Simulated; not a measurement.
Rb$_{2}$ReOF$_{5}$ single point

The input, for the program (plane waves, PAW):

```yaml
crystal:
  lattice:
    - [2.946295, 5.150081, -0.026596]
    - [-2.788209, 5.05881, -0.004169]
    - [-0.017656, -0.013983, 4.641705]
  atoms:
    - { symbol: Re, position: [0.98603, 0.017827, 0.99005] }
    - { symbol: F, position: [0.32816, 0.837881, 0.245865] }
    - { symbol: F, position: [0.827577, 0.338623, 0.228818] }
    - { symbol: F, position: [0.82742, 0.834441, 0.228565] }
    - { symbol: O, position: [0.151193, 0.174091, 0.773047] }
    - { symbol: F, position: [0.153125, 0.687096, 0.76748] }
    - { symbol: F, position: [0.682, 0.151604, 0.800916] }
    - { symbol: Rb, position: [0.32387, 0.366134, 0.277999] }
    - { symbol: Rb, position: [0.680501, 0.670242, 0.710126] }
kpoints:
  mp_grid: { grid: [4, 4, 4], shift: [0.0, 0.0, 0.5] }
magnetization:
  spin_polarized: false
scf:
  occupations: { method: methfessel_paxton, width: 0.1718 }
  lower_state_search: "off"
  max_iter: 200
hamiltonian:
  pseudopotentials: { kind: paw }
  xc: blyp
basis:
  ecutwfc: 420
  fft_grid_basis: typed
output:
  forces: true
  stress: true
  eigenvalues: true
  populations: true
  elf: true
  write_potential: true
  volumetric_format: npy
  dos:
    e_range: [-12, 8]
    de: 0.05
    projected: { site_lists: { F: [F], O: [O], Rb: [Rb], Re: [Re] } }
checkpoint:
  read: saved_state
```

The saved state is an earlier solution for the same cell, perhaps on another mesh. 

Parts of the output:

```
Pseudopotentials: kind: paw
Pseudopotential: Re, paw, valence charge 15, recommended cutoff 420 eV (normal), Re.paw
Pseudopotential: F, paw, valence charge 7, recommended cutoff 420 eV (normal), F.paw
Pseudopotential: O, paw, valence charge 6, recommended cutoff 420 eV (normal), O.paw
Pseudopotential: Rb, paw, valence charge 9, recommended cutoff 420 eV (normal), Rb.paw
Functional definition: BLYP
  exchange = b88_x(beta = beta)
  correlation = lyp_c(a = a, b = b, c = c, d = d)
Crystal: 9 atoms, lattice volume = 135.833 Å³
Basis set: ecut = 420 eV, 2675 PW (Γ), exchange–correlation on 80×80×64 points (8 copies of the dense FFT grid, shifted against one another)
Bands: 46, of which v1, the nominal top of the filled ones, is band 37 counted from 1 (36 counted from 0)
Symmetry: 1 space group operations
Space group: P1 (ITA 1), of the structure as read, at distance tolerance 5.1e-5 Å
k-points: 32 of 64 (time reversal used)
Initial density: read from a saved state, or passed on in memory by an earlier SCF of this step, an earlier step, the calling program or the single point that the run made first
Functional: x = b88, c = lyp
SCF iter   1: F=—  Δρ=1.91e-3  dr2=9.01e-4
SCF iter   2: F=—  S|Δr|=    0.00e0  Δρ=1.43e-3  dr2=1.23e-3
SCF iter   3: F=—  S|Δr|=    0.00e0  Δρ=5.74e-4  dr2=2.71e-4
SCF iter   4: F=—  S|Δr|=    0.00e0  Δρ=2.99e-4  dr2=1.09e-4
SCF iter   5: F=—  S|Δr|=    0.00e0  Δρ=2.23e-4  dr2=5.76e-5
SCF iter   6: F=—  S|Δr|=    0.00e0  Δρ=1.69e-4  dr2=4.09e-5
SCF iter   7: F=—  S|Δr|=    0.00e0  Δρ=1.06e-4  dr2=2.03e-5
SCF iter   8: F=—  S|Δr|=    0.00e0  Δρ=8.06e-5  dr2=1.41e-5
SCF iter   9: F=—  S|Δr|=    0.00e0  Δρ=1.03e-4  dr2=1.24e-5
SCF iter  10: F=—  S|Δr|=    0.00e0  Δρ=6.34e-5  dr2=6.87e-6
SCF iter  11: F=—  S|Δr|=    0.00e0  Δρ=4.32e-5  dr2=2.69e-6
SCF iter  12: F=—  S|Δr|=    0.00e0  Δρ=3.57e-5  dr2=1.40e-6
SCF iter  13: F=—  S|Δr|=    0.00e0  Δρ=2.21e-5  dr2=4.76e-7
SCF iter  14: F=—  S|Δr|=    0.00e0  Δρ=1.30e-5  dr2=2.29e-7
SCF iter  15: F=-22079.0889 eV  S|Δr|=    0.00e0  Δρ=8.96e-6  dr2=8.94e-8
Free energy (F): -22079.0889 eV
Harris-Foulkes:  -22079.0889 eV  (|F-HF|=1.86e-8)
Internal energy: -22079.0400 eV  (E = F + TS)
E sigma→0 (E₀):  -22079.0767 eV
Entropy (-TS):   -0.0489 eV (-5.438 meV/atom)
Fermi energy:    7.8957 eV
Step filling:    the computed levels leave a gap of 0.0051 eV = 0.0 smearing widths at the electron count; against every level under it full and every level over it empty, smearing changes F+E_penalty+E_count by -10.870 meV and its σ→0 estimate by +1.365 meV
--- Stress (GPa, compression-positive) ---
       15.6345       0.3868       1.8299
        0.3868       1.1483       8.4167
        1.8299       8.4167       7.4335
  P = ⅓ Tr σ = 8.0721 GPa (80.721 kbar)
```

Origin: a cell with a point defect, so it need not be a known compound. Caveats: many states at the Fermi level without spin polarisation, so a magnetic state may lie lower; the k mesh is coarse if the cell is a metal; atoms or cell far from equilibrium; wide smearing; forces of this functional can be a tenth off on these datasets.

Time and hardware: the run behind this (9 atoms in its input) needed 37 s of wall time on 2 threads (processor not recorded). The program was a development build.
